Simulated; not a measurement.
## Computed properties of TiOSe (Janus 1T monolayer)

All numbers come from an electronic-structure code. Non-magnetic throughout. Whether this structure exists isn't addressed.

The cell is TiOSe (Janus 1T monolayer); cell and atoms were relaxed with r2SCAN. The sheet's in-plane cell has a = 3.225 Å, b = 3.225 Å (γ = 120.0°), and its outermost atoms lie 2.46 Å apart along the normal. Around Ti lie 3 O at 2.00 Å and 3 Se at 2.55 Å; around O lie 3 Ti at 2.00 Å; around Se lie 3 Ti at 2.55 Å.

```
Ti O Se
1.0
     3.22453    0.00000    0.00000
    -1.61227    2.79253    0.00000
     0.00000    0.00000   29.72460
Ti O Se
1 1 1
Cartesian
  0.0000 0.0000 9.3359
  0.0000 1.8617 10.0643
  1.6123 0.9308 7.5998
```
Periodic in the plane only; c spans the vacuum.

Gaps on the r2SCAN cell, each the least over its mesh and the special points:
```json
{"level": "LDA", "k mesh": "12×12×1", "gap (eV)": "0.12", "kind": "indirect", "edges": "Γ → K–Γ (0.30)", "least direct gap (eV)": "0.53", "rough cost": "16 core-seconds"}
{"level": "PBE", "k mesh": "12×12×1", "gap (eV)": "0.17", "kind": "indirect", "edges": "Γ → K–Γ (0.30)", "least direct gap (eV)": "0.53", "rough cost": "21 core-seconds"}
{"level": "PBE+SOC", "k mesh": "12×12×1", "gap (eV)": "0.12", "kind": "indirect", "edges": "Γ → K–Γ (0.30)", "least direct gap (eV)": "0.42", "rough cost": "90 core-seconds"}
{"level": "r2SCAN", "k mesh": "12×12×1", "gap (eV)": "0.31", "kind": "indirect", "edges": "Γ → K–Γ (0.30)", "least direct gap (eV)": "0.59", "rough cost": "40 core-seconds"}
{"level": "r2SCANh", "k mesh": "6×6×1", "gap (eV)": "0.81", "kind": "indirect", "edges": "Γ → K–Γ (0.30)", "least direct gap (eV)": "0.99", "rough cost": "9 core-minutes"}
{"level": "HSE06", "k mesh": "6×6×1", "gap (eV)": "0.82", "kind": "indirect", "edges": "Γ → K–Γ (0.30)", "least direct gap (eV)": "0.97", "rough cost": "6 core-minutes"}
{"level": "PBE0", "k mesh": "6×6×1", "gap (eV)": "1.49", "kind": "indirect", "edges": "Γ → K–Γ (0.30)", "least direct gap (eV)": "1.58", "rough cost": "7 core-minutes"}
{"level": "Hartree-Fock", "k mesh": "6×6×1", "gap (eV)": "5.59", "kind": "direct", "edges": "Γ", "least direct gap (eV)": "5.59", "rough cost": "9 core-minutes"}
```
PBE, PBE+SOC: smearing of 0.02 eV; the others have fixed occupations.
Wave cutoffs: 420 eV, 500 eV (r2SCAN, r2SCANh).
Points off the special ones are mesh points or PBE's searched band edges, reused at the other levels.
Costs come from shared machines and give only the order; PBE's includes the band path. The runs had 4 threads of Intel(R) Xeon(R) Platinum 8259CL CPU @ 2.50GHz (Skylake/Cascade Lake), with other jobs on the host.

HSE06 gives an indirect gap of 0.82 eV, from Γ to K–Γ (0.30 of the way from K); the least direct gap is 0.97 eV at Γ. Spin-orbit coupling changes the PBE gap by -0.048 eV, to 0.12 eV.

r2SCAN covers 22 % of the step from PBE to HSE06, while HSE06 needs about 10 times r2SCAN's rough cost (on a coarser mesh). Spin-orbit coupling moves the least or the direct gap by up to 0.12 eV, so it has to be included where a tenth of an eV counts. The levels disagree on the kind of gap: direct with Hartree-Fock; indirect with LDA, PBE, PBE+SOC, r2SCAN, r2SCANh, HSE06, PBE0.

Only the levels marked +SOC include spin-orbit coupling.

Gaps or overlaps of about a tenth of an eV are at the limit of these meshes: between the points read a gap can be smaller or closed.

For some runs the program warns that the potential is rough where the density is thin, which bears on empty states near the vacuum.
